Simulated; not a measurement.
Theory: DFT PBE, scalar-relativistic, plane waves, PAW. Settings: cutoff 420 eV, Γ-centred meshes spaced at most about 0.3 Å⁻¹, and about 0.25 Å⁻¹ or finer for metals (2π included), Gaussian smearing. No spin polarisation.

All energies are static (0 K, no zero-point motion).

Compare these two cells of AsP2, each relaxed at this level.

A.

```
P As
1.0
     4.98227    0.00000    0.00000
     0.00000    6.17782    0.00000
     0.00000    0.00000    3.84527
P As
4 2
Direct
  0.17167 0.39764 0.00000
  0.82833 0.60236 0.00000
  0.67167 0.10236 0.50000
  0.32833 0.89764 0.50000
  0.00000 0.00000 0.00000
  0.50000 0.50000 0.50000
```

B.

```
P As
1.0
     6.35337    0.00000    0.00000
     0.00000    6.35337    0.00000
     0.00000    0.00000    3.81887
P As
4 2
Cartesian
  0.0000 1.5555 0.0000
  0.0000 4.7979 0.0000
  1.5555 0.0000 0.0000
  4.7979 0.0000 0.0000
  0.0000 3.1767 1.9094
  3.1767 0.0000 1.9094
```

Question: Which would you expect to be lower, and how large is the difference?

Answer: A is lower, by 93 meV/atom. A has the marcasite type, space group Pnnm (No. 58), 19.7 Å³/atom and no gap on its mesh; B has space group P4/mmm (No. 123), 25.7 Å³/atom and no gap. Counting all near atoms (for each partner element, those within 1.25 times its shortest distance or 1.15 times the sum of covalent radii, where it is the nearest in units of that sum or under 1.3; a plus sign parts groups by distance over the sum of covalent radii), A has As 6, P 1+3 and B has As 4, P 4. A holds P–P pairs (shortest 2.13 Å); B holds P–P units of three or more atoms (shortest 2.20 Å). The denser one is the lower, and pressure would at first widen the difference. Even the lower one lies +0.20 eV/atom against the reference forms of the elements (uncorrected), so neither is stable at this level. Both come from invented guesses.

Cells relaxed within their symmetry can be saddle points.
